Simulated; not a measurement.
All numbers below come from an electronic-structure code, DFT PBE, scalar-relativistic, plane waves, PAW. All cells share a 420 eV cutoff and Γ-centred k meshes spaced at most about 0.3 Å⁻¹ (about 0.25 or finer for metals, 2π included). Spin is collinear in cells that carry moments; the others ran without spin or lost their moments.

These are static total energies at zero pressure.

Question: Order these relaxed structures of VHg2N2 by energy, lowest first, with the energy over the lowest of them.
A.
(no moments)
```
CELL_PARAMETERS angstrom
3.10088 0.00000 0.00000
0.00000 1.53267 9.34881
0.00000 -1.53267 9.34881
ATOMIC_POSITIONS crystal
V 0.00000 0.67744 0.67744
Hg 0.50000 0.49873 0.49873
Hg 0.50000 0.34179 0.34179
N 0.00000 0.23087 0.23087
N 0.50000 0.62643 0.62643
```

B.
(parallel moments up to 0.8 μB)
```
CELL_PARAMETERS angstrom
-1.92225 1.92225 5.33794
1.92225 -1.92225 5.33794
1.92225 1.92225 -5.33794
ATOMIC_POSITIONS crystal
V 0.00000 0.00000 0.00000
Hg 0.37063 0.37063 0.00000
Hg 0.62937 0.62937 0.00000
N 0.16733 0.16733 0.00000
N 0.83268 0.83268 0.00000
```

C.
(no moments)
```
CELL_PARAMETERS angstrom
3.68515 0.00000 0.00000
0.00000 3.68515 0.00000
0.00000 0.00000 6.67270
ATOMIC_POSITIONS crystal
V 0.00000 0.00000 0.70652
Hg 0.00000 0.00000 0.29280
Hg 0.50000 0.50000 0.03211
N 0.50000 0.00000 0.67368
N 0.00000 0.50000 0.67368
```

D.
(opposed moments up to 0.3 μB)
```
CELL_PARAMETERS angstrom
3.71011 0.00000 0.00000
0.00000 3.71011 0.00000
0.00000 0.00000 6.37359
ATOMIC_POSITIONS crystal
V 0.00000 0.00000 0.00000
Hg 0.00000 0.00000 0.50000
Hg 0.50000 0.50000 0.50000
N 0.50000 0.00000 0.08423
N 0.00000 0.50000 0.91577
```

Answer: A (0 meV/atom), C (459 meV/atom), D (550 meV/atom), B (724 meV/atom). Forms: A Amm2; C P4mm; D P-4m2; B I4/mmm. Counting N atoms around Hg and V (those within 1.25 times the shortest such distance or 1.15 times the sum of covalent radii; the shortest distance is added where it is long for a bond; a slash parts the counts of unlike sites): A has V 4, Hg 1/2 from 2.6 Å; C has V 4, Hg 4 from 3.0 Å/4 from 3.1 Å; D has V 4, Hg 4 from 3.2 Å; B has V 2, Hg 1. Origin: A, invented, then shaken at random and relaxed again; B, C and D, invented.

Spin–orbit coupling, which can matter for Hg, is left out. A magnetic state wasn't ruled out in cells without spin, among them Amm2. Another magnetic order may lie lower. Cells relaxed within their symmetry can be saddle points. Some types were kept out of the candidates beforehand, so the set may lack a known form.
